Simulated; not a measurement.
This run works on a generated trial structure, not on a known crystal.

Input and command of a plane-wave DFT calculation:

```yaml
crystal:
  lattice:
    - [6.3438829835, 0.0, 0.0]
    - [-3.1719414917, 5.4939638223, 0.0]
    - [0.0, 0.0, 7.9444817374]
  atoms:
    - { symbol: V, position: [0.8302595498, 0.1697404502, 0.0], spin: 2.0 }
    - { symbol: V, position: [0.8302595498, 0.6605190996, 0.0], spin: 2.0 }
    - { symbol: V, position: [0.3394809004, 0.1697404502, 0.0], spin: 2.0 }
    - { symbol: Mo, position: [0.3333333333, 0.6666666667, 0.0], spin: 1.0 }
    - { symbol: Se, position: [0.9942107982, 0.4971053991, 0.2093742527] }
    - { symbol: Se, position: [1.0, 0.0, 0.2015799579] }
    - { symbol: Se, position: [0.5028946009, 0.4971053991, 0.2093742527] }
    - { symbol: Se, position: [0.5028946009, 0.0057892018, 0.2093742527] }
    - { symbol: Se, position: [0.9942107982, 0.4971053991, 0.7906257473] }
    - { symbol: Se, position: [1.0, 0.0, 0.7984200421] }
    - { symbol: Se, position: [0.5028946009, 0.4971053991, 0.7906257473] }
    - { symbol: Se, position: [0.5028946009, 0.0057892018, 0.7906257473] }
basis:
  ecutwfc: 420
kpoints:
  mp_grid: { grid: [3, 3, 2] }
hamiltonian:
  xc: pbe
scf:
  occupations: { method: gaussian, width: 0.1 }
  lower_state_search: "off"
output:
  forces: true
  stress: true
  eigenvalues: true
  populations: true
magnetization:
  spin_polarized: true
relax:
  adjacent_minimum: "off"
  f_tol: 0.04
  max_steps: 70
  cell: { stress_tol: 0.4 }
```

```bash
dft run input.yaml --threads 1 --pin off --max-ram 2560MiB --backend cpu --events-out ev --progress --plain --runs-dir out
```

Processor: Intel(R) Xeon(R) Processor @ 2.70GHz, 1 thread, on a host shared with other jobs.

**Question.** Estimate time, memory and problem size.

**Answer.** About 6.6 min, peak memory 0.85 GiB. It solves 113 bands at 6 k points (after reduction by symmetry) with about 5967 plane waves (on the last cell), in 103 SCF iterations over 7 ionic steps.
